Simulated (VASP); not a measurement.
# LiF in VASP: work function with LDA

Aim: the work function of LiF with LDA.

Program: VASP 6.6.1. These are calculated values, not measurements. Logs are shortened: lines on timing, memory, paths and dates and some standing lists are left out, and cuts for length are marked.

## (1) The slab as given

The cell holds a slab with vacuum, 12 atoms: a = 2.755 Å, b = 2.755 Å, c = 23.742 Å, α = 90.00°, β = 90.00°, γ = 90.00°.

The cell was built by a generator and needn't be a form met in nature.

## (2) Work function, LDA

INCAR

```
PREC = Accurate
ENCUT = 520
EDIFF = 1E-6
ISMEAR = 0
SIGMA = 0.03
LREAL = False
LASPH = True
NELM = 60
ALGO = Normal
ISIF = 2
LWAVE = False
LCHARG = True
LDIPOL = True
IDIPOL = 3
DIPOL = 0.5 0.5 0.500
GGA = CA
LVHAR = True
LVACPOTAV = True
KPAR = 4
```

KPOINTS

```
regular mesh
0
Gamma
  9 9 1
```

POSCAR

```
LiF                                     
1.0
    2.7553406100      0.0000000000      0.0000000000
    0.0000000000      2.7553406100      0.0000000000
    0.0000000000      0.0000000000     23.7416000000
  Li              F             
     6     6
Direct
     0.0000000000000000    0.0000000000000000    0.2952594663785530
     0.5000000000000000    0.5000000000000000    0.3758353131090763
     0.0000000000000000    0.0000000000000000    0.4587055316813229
     0.5000000000000000    0.5000000000000000    0.5412944683186772
     0.0000000000000000    0.0000000000000000    0.6241646868909240
     0.5000000000000000    0.5000000000000000    0.7047405336214471
     0.5000000000000000    0.5000000000000000    0.2928573953132553
     0.0000000000000000    0.0000000000000000    0.3762815347182705
     0.5000000000000000    0.5000000000000000    0.4586308399908079
     0.0000000000000000    0.0000000000000000    0.5413691600091921
     0.5000000000000000    0.5000000000000000    0.6237184652817291
     0.0000000000000000    0.0000000000000000    0.7071426046867444
```

Potentials or basis: VASP PAW LDA potentials, release 64 (Li_sv, F).

Command:

```
> cat potpaw_LDA.64/Li_sv/POTCAR potpaw_LDA.64/F/POTCAR > POTCAR
> mpirun -np 4 vasp_std > vasp.out
```

OUTCAR:

```text
PREC = Accurate
   ENCUT = 520
   EDIFF = 1E-6
   ISMEAR = 0
   LREAL = False
   LASPH = True
   NELM = 60
   ISIF = 2
   GGA = CA

 ion  position               nearest neighbor table
   1  0.000  0.000  0.295-   8 1.92   7 1.95   7 1.95   7 1.95   7 1.95
   2  0.500  0.500  0.376-   8 1.95   8 1.95   8 1.95   8 1.95   9 1.97   7 1.97
   3  0.000  0.000  0.459-   9 1.95   9 1.95   9 1.95   9 1.95   8 1.96  10 1.96
   4  0.500  0.500  0.541-  10 1.95  10 1.95  10 1.95  10 1.95  11 1.96   9 1.96
   5  0.000  0.000  0.624-  11 1.95  11 1.95  11 1.95  11 1.95  10 1.97  12 1.97
   6  0.500  0.500  0.705-  11 1.92  12 1.95  12 1.95  12 1.95  12 1.95
   7  0.500  0.500  0.293-   1 1.95   1 1.95   1 1.95   1 1.95   2 1.97
   8  0.000  0.000  0.376-   1 1.92   2 1.95   2 1.95   2 1.95   2 1.95   3 1.96
   9  0.500  0.500  0.459-   3 1.95   3 1.95   3 1.95   3 1.95   4 1.96   2 1.97
  10  0.000  0.000  0.541-   4 1.95   4 1.95   4 1.95   4 1.95   3 1.96   5 1.97
  11  0.500  0.500  0.624-   6 1.92   5 1.95   5 1.95   5 1.95   5 1.95   4 1.96
  12  0.000  0.000  0.707-   6 1.95   6 1.95   6 1.95   6 1.95   5 1.97

  LATTYP: Found a simple tetragonal cell.
 ALAT       =     2.7553406100
 C/A-ratio  =     8.6165753569

  Lattice vectors:

 A1 = (   2.7553406100,   0.0000000000,   0.0000000000)
 A2 = (   0.0000000000,   2.7553406100,   0.0000000000)
 A3 = (   0.0000000000,   0.0000000000,  23.7416000000)

Analysis of symmetry for initial positions (statically):
=====================================================================
 Subroutine PRICEL returns:
 Original cell was already a primitive cell.

 Routine SETGRP: Setting up the symmetry group for a
 simple tetragonal supercell.

 Subroutine GETGRP returns: Found 16 space group operations
 (whereof  8 operations were pure point group operations)
 out of a pool of 16 trial point group operations.

The static configuration has the point symmetry C_4v.
 The point group associated with its full space group is D_4h.

Analysis of symmetry for dynamics (positions and initial velocities):
=====================================================================
 Subroutine PRICEL returns:
 Original cell was already a primitive cell.

 Routine SETGRP: Setting up the symmetry group for a
 simple tetragonal supercell.

 Subroutine GETGRP returns: Found 16 space group operations
 (whereof  8 operations were pure point group operations)
 out of a pool of 16 trial point group operations.

The dynamic configuration has the point symmetry C_4v.
 The point group associated with its full space group is D_4h.

 Subroutine INISYM returns: Found 16 space group operations
 (whereof  8 operations are pure point group operations),
 and found     1 'primitive' translations

----------------------------------------------------------------------------------------

                                     Primitive cell

  volume of cell :     180.2439

  direct lattice vectors                    reciprocal lattice vectors
     2.755340610  0.000000000  0.000000000     0.362931536  0.000000000  0.000000000
     0.000000000  2.755340610  0.000000000     0.000000000  0.362931536  0.000000000
     0.000000000  0.000000000 23.741600000     0.000000000  0.000000000  0.042120160

  length of vectors
     2.755340610  2.755340610 23.741600000     0.362931536  0.362931536  0.042120160

  position of ions in fractional coordinates (direct lattice)
     0.000000000  0.000000000  0.295259466
     0.500000000  0.500000000  0.375835313
     0.000000000  0.000000000  0.458705532
     0.500000000  0.500000000  0.541294468
     0.000000000  0.000000000  0.624164687
     0.500000000  0.500000000  0.704740534
     0.500000000  0.500000000  0.292857395
     0.000000000  0.000000000  0.376281535
     0.500000000  0.500000000  0.458630840
     0.000000000  0.000000000  0.541369160
     0.500000000  0.500000000  0.623718465
     0.000000000  0.000000000  0.707142605

  ion indices of the primitive-cell ions
   primitive index   ion index
                 1           1
                 2           2
                 3           3
                 4           4
                 5           5
                 6           6
                 7           7
                 8           8
                 9           9
                10          10
                11          11
                12          12

----------------------------------------------------------------------------------------

 KPOINTS: regular mesh

Automatic generation of k-mesh.
 Grid dimensions read from file:
 generate k-points for:    9    9    1

 Generating k-lattice:

  Cartesian coordinates                     Fractional coordinates (reciprocal lattice)
     0.040325726  0.000000000  0.000000000     0.111111111  0.000000000  0.000000000
     0.000000000  0.040325726  0.000000000     0.000000000  0.111111111  0.000000000
     0.000000000  0.000000000  0.042120160     0.000000000  0.000000000  1.000000000

  Length of vectors
     0.040325726  0.040325726  0.042120160

  Shift w.r.t. Gamma in fractional coordinates (k-lattice)
     0.000000000  0.000000000  0.000000000

 Subroutine IBZKPT returns following result:
 ===========================================

 Found     15 irreducible k-points:

 Following reciprocal coordinates:
            Coordinates               Weight
  0.000000  0.000000  0.000000      1.000000
  0.111111  0.000000  0.000000      4.000000
  0.222222  0.000000  0.000000      4.000000
  0.333333  0.000000  0.000000      4.000000
  0.444444  0.000000  0.000000      4.000000
  0.111111  0.111111  0.000000      4.000000
  0.222222  0.111111  0.000000      8.000000
  0.333333  0.111111  0.000000      8.000000
  0.444444  0.111111  0.000000      8.000000
  0.222222  0.222222  0.000000      4.000000
  0.333333  0.222222  0.000000      8.000000
  0.444444  0.222222  0.000000      8.000000
  0.333333  0.333333  0.000000      4.000000
  0.444444  0.333333  0.000000      8.000000
  0.444444  0.444444  0.000000      4.000000
   k-points           NKPTS =     15   k-points in BZ     NKDIM =     15   number of bands    NBANDS=     37
   number of dos      NEDOS =    301   number of ions     NIONS =     12
   total plane-waves  NPLWV =  72000
   dimension x,y,z NGX =    20 NGY =   20 NGZ =  180
   dimension x,y,z NGXF=    40 NGYF=   40 NGZF=  360
   ions per type =               6   6
   NGX,Y,Z   is equivalent  to a cutoff of  12.07, 12.07, 12.60 a.u.
   NGXF,Y,Z  is equivalent  to a cutoff of  24.13, 24.13, 25.21 a.u.
 SYSTEM =  unknown system
   PREC   = accura    normal or accurate (medium, high low for compatibility)
   ISTART =      0    job   : 0-new  1-cont  2-samecut
   ICHARG =      2    charge: 1-file 2-atom 10-const
   ISPIN  =      1    spin polarized calculation?
   LNONCOLLINEAR =      F non collinear calculations
   LSORBIT =      F    spin-orbit coupling
   LASPH  =      T    aspherical Exc in radial PAW
   ENCUT  =  520.0 eV  38.22 Ry    6.18 a.u.   5.12  5.12 44.14*2*pi/ulx,y,z
   NELM   =     60;   NELMIN=  2; NELMDL= -5     # of ELM steps
   EDIFF  = 0.1E-05   stopping-criterion for ELM
   LREAL  =      F    real-space projection
   EDIFFG = 0.1E-04   stopping-criterion for IOM
   NSW    =      0    number of steps for IOM
   IBRION =     -1    ionic relax: 0-MD 1-quasi-New 2-CG
   NFREE  =      0    steps in history (QN), initial steepest desc. (CG)
   ISIF   =      2    stress and relaxation
   ISYM   =      2    0-nonsym 1-usesym 2-fastsym
   POTIM  = 0.5000    time-step for ionic-motion
   TEBEG  =    0.0;   TEEND  =   0.0 temperature during run
   PSTRESS=    0.0 pullay stress
   NELECT =      60.0000    total number of electrons
   NUPDOWN=      -1.0000    fix difference up-down
   EMIN   =  10.00;   EMAX   =-10.00  energy-range for DOS
   EFERMI =   0.00;   METHOD = LEGACY
   ISMEAR =     0;   SIGMA  =   0.03  broadening in eV -4-tet -1-fermi 0-gaus
   EFERMI_NEDOS =   21; number of points for ismear=-14 and -15
   IALGO  =     38    algorithm
   IMIX   =      4    mixing-type and parameters
     AMIX     =   0.40;   BMIX     =  1.00
     AMIX_MAG =   1.60;   BMIX_MAG =  1.00
  volume/ion in A,a.u.               =      15.02       101.36
  Fermi-wavevector in a.u.,A,eV,Ry     =   1.134589  2.144061 17.514659  1.287291
  Thomas-Fermi vector in A             =   2.271293
   LORBIT       =      0    0 simple, 1 ext, 2 COOP (PROOUT), +10 PAW based schemes
   GGA     = CA    functional components
   LHFCALC =     F    Hartree Fock is set to
   AEXX    =    0.0000 exact exchange contribution
   IVDW    =     0    specifies the selected vdW correction
   LEPSILON=     F    determine dielectric tensor
   LRPA    =     F    only Hartree local field effects (RPA)
 non-spin polarized calculation
 Gauss-broadening in eV      SIGMA  =   0.03
  energy-cutoff  :      520.00
  volume of cell :      180.24
 maximum number of plane-waves:      4886
   NGX = 11   NGY = 11   NGZ = 89

 number of electron      60.0000123 magnetization

 dipolmoment           0.000000      0.000000      0.000000 electrons x Angstroem

 Free energy of the ion-electron system (eV)
  ---------------------------------------------------
  ext. energy  EPLUGINS =         0.00000000
  ---------------------------------------------------
  free energy    TOTEN  =       -62.54063211 eV

  energy without entropy =      -62.54063211  energy(sigma->0) =      -62.54063211

 E-fermi :  -4.0809     XC(G=0):  -6.0172

 val. band max:       -4.3467180675   @ k =   0.4444   0.0000   0.0000
 cond. band min:       2.8247911974   @ k =   0.0000   0.0000   0.0000
 fundamental gap:      7.1715092649
 Fermi energy:        -4.0809121937

 k-point     1 :       0.0000    0.0000    0.0000
  band No.  band energies     occupation
      1     -44.1206      2.00000
      2     -44.1204      2.00000
      3     -44.0097      2.00000
      4     -43.9799      2.00000
      5     -43.9431      2.00000
      6     -43.9100      2.00000
[... 29 lines left out ...]
     36       6.4788      0.00000
     37       6.6624      0.00000

 k-point     2 :       0.1111    0.0000    0.0000
  band No.  band energies     occupation
      1     -44.1154      2.00000
      2     -44.1153      2.00000
      3     -44.0027      2.00000
      4     -43.9752      2.00000
      5     -43.9404      2.00000
      6     -43.9089      2.00000
[... 29 lines left out ...]
     36       6.5612      0.00000
     37       6.8419      0.00000

 k-point     3 :       0.2222    0.0000    0.0000
  band No.  band energies     occupation
      1     -44.1023      2.00000
      2     -44.1022      2.00000
      3     -43.9841      2.00000
      4     -43.9629      2.00000
      5     -43.9339      2.00000
      6     -43.9070      2.00000
[... 29 lines left out ...]
     36       6.6897      0.00000
     37       7.1987      0.00000
[... 401 lines left out ...]
 k-point    14 :       0.4444    0.3333    0.0000
  band No.  band energies     occupation
      1     -44.0571      2.00000
      2     -44.0571      2.00000
      3     -43.9148      2.00000
      4     -43.9142      2.00000
      5     -43.9028      2.00000
      6     -43.8980      2.00000
[... 29 lines left out ...]
     36       9.7353      0.00000
     37      10.0569      0.00000

 k-point    15 :       0.4444    0.4444    0.0000
  band No.  band energies     occupation
      1     -44.0510      2.00000
      2     -44.0510      2.00000
      3     -43.9078      2.00000
      4     -43.9077      2.00000
      5     -43.8955      2.00000
      6     -43.8938      2.00000
[... 29 lines left out ...]
     36      10.8681      0.00000
     37      10.8947      0.00000

------------------------ aborting loop because EDIFF is reached ----------------------------------------

  FORCE on cell =-STRESS in cart. coord.  units (eV):
  Direction    XX          YY          ZZ          XY          YZ          ZX
  --------------------------------------------------------------------------------------
  -------------------------------------------------------------------------------------
  Total       -1.2417384     -1.2417384     -0.2266231      0.0000000      0.0000000      0.0000000
  in kB      -11.0377388    -11.0377388     -2.0144394      0.0000000      0.0000000      0.0000000
  external PRESSURE =      -8.0299723 kB  Pullay stress =       0.0000000 kB

 VOLUME and BASIS-vectors are now :
 -----------------------------------------------------------------------------
  energy-cutoff  :      520.00
  volume of cell :      180.24
      direct lattice vectors                 reciprocal lattice vectors
     2.755340610  0.000000000  0.000000000     0.362931536  0.000000000  0.000000000
     0.000000000  2.755340610  0.000000000     0.000000000  0.362931536  0.000000000
     0.000000000  0.000000000 23.741600000     0.000000000  0.000000000  0.042120160

 POSITION                                       TOTAL-FORCE (eV/Angst)
 -----------------------------------------------------------------------------------
      0.00000      0.00000      7.00993        -0.000000     -0.000000     -0.002873
      1.37767      1.37767      8.92293        -0.000000     -0.000000     -0.000104
      0.00000      0.00000     10.89040         0.000000     -0.000000      0.007881
      1.37767      1.37767     12.85120        -0.000000     -0.000000     -0.007881
      0.00000      0.00000     14.81867        -0.000000      0.000000      0.000104
      1.37767      1.37767     16.73167        -0.000000     -0.000000      0.002873
      1.37767      1.37767      6.95290        -0.000000     -0.000000     -0.003885
      0.00000      0.00000      8.93353         0.000000     -0.000000     -0.001185
      1.37767      1.37767     10.88863        -0.000000     -0.000000      0.007237
      0.00000      0.00000     12.85297        -0.000000     -0.000000     -0.007237
      1.37767      1.37767     14.80807        -0.000000     -0.000000      0.001185
      0.00000      0.00000     16.78870         0.000000      0.000000      0.003885
 -----------------------------------------------------------------------------------
    total drift:                               -0.000000      0.000000      0.000000

  FREE ENERGIE OF THE ION-ELECTRON SYSTEM (eV)
  ---------------------------------------------------
  free  energy   TOTEN  =       -62.5406321121 eV

  energy  without entropy=      -62.5406321121  energy(sigma->0) =      -62.54063211

 vacuum level on the upper side and lower side of the slab         3.668         3.668
```

Run time: 40 s. Hardware: 4 MPI ranks of Intel Xeon Platinum 8259CL at 2.50GHz (Skylake/Cascade Lake), shared host; peak memory 0.24 GiB.

Results:

```yaml
Free_energy: -62.5406 eV
Largest_force: 0.008 eV/Å
Band_gap_on_the_k_mesh: 7.17 eV, indirect (least direct gap 7.26 eV)
Ionisation_potential_of_the_upper_face: 8.01 eV
```

Forces on the atoms (eV/Å):
```
Li   0.000  0.000 -0.003
Li   0.000  0.000  0.000
Li   0.000  0.000  0.008
Li   0.000  0.000 -0.008
Li   0.000  0.000  0.000
Li   0.000  0.000  0.003
F    0.000  0.000 -0.004
F    0.000  0.000 -0.001
F    0.000  0.000  0.007
F    0.000  0.000 -0.007
F    0.000  0.000  0.001
F    0.000  0.000  0.004
```

Levels at points of the mesh, in eV from the valence-band top:
| k point | band 26 | band 27 | band 28 | band 29 | band 30 | band 31 | band 32 | band 33 | band 34 | band 35 |
| --- | --- | --- | --- | --- | --- | --- | --- | --- | --- | --- |
| (0.00, 0.00, 0.00) | -0.18 | -0.16 | -0.16 | -0.09 | -0.09 | 7.17 | 7.22 | 8.49 | 9.56 | 9.91 |

Caveat: the cutoff is under 1.25 times the usual one of these potentials, so pressure, stress and relaxed cells hold a basis-set (Pulay) error.
